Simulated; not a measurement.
This input for WP (rocksalt structure) was spoiled on purpose:

```yaml
crystal:
  lattice:
    - [0.0, 2.4828567913, 2.4828567913]
    - [2.4828567913, 0.0, 2.4828567913]
    - [2.4828567913, 2.4828567913, 0.0]
  atoms:
    - { symbol: Wx, position: [0.5, 0.5, 0.5] }
    - { symbol: P, position: [0.0, 0.0, 0.0] }
basis:
  ecutwfc: 420
  ecutrho_ratio: 4
kpoints:
  mp_grid: { grid: [12, 12, 12] }
hamiltonian:
  xc: pbe
scf:
  occupations: { method: gaussian, width: 0.05 }
  max_iter: 100
output:
  forces: true
  stress: true
```

Launched as:
```sh
dft run input.yaml --threads 2 --pin off --max-ram 2662MiB --backend cpu --events-out ev --progress --plain --runs-dir out
```

Problem. What is wrong with it?

Solution. An unknown element. Against the sound input: crystal.atoms[0].symbol: "W" → "Wx" (the cap on iterations is only a precaution).

What the program printed:

```
Error: YAML parse error: error: line 7 column 17: `Wx` is not an element symbol (H … Og, case-exact)
```

The input was refused before any iteration. Cost: 0.02 s on 2 threads of Arm Neoverse V2 (shared host), peak memory 0.02 GiB. The run before the change (PBE, 420 eV, 12×12×12 mesh) gave:

```tsv
run	P (GPa)	gap on the mesh (eV)	cell moment (μB)	largest force component (eV/Å)
sound	0.0	metal	–	0.000
```

The start was a prototype's sites filled with these elements. The Crystallography Open Database lists the compound in space group Pnma, so this is a trial structure.

Of that run: The cell is a metal with an odd number of electrons, and spin polarisation wasn't tried. A displaced or strained copy of the relaxed cell lay 2.5 meV/atom lower, so the structure isn't a true minimum at this level, unless the mesh, which matters in a metal, makes it so.
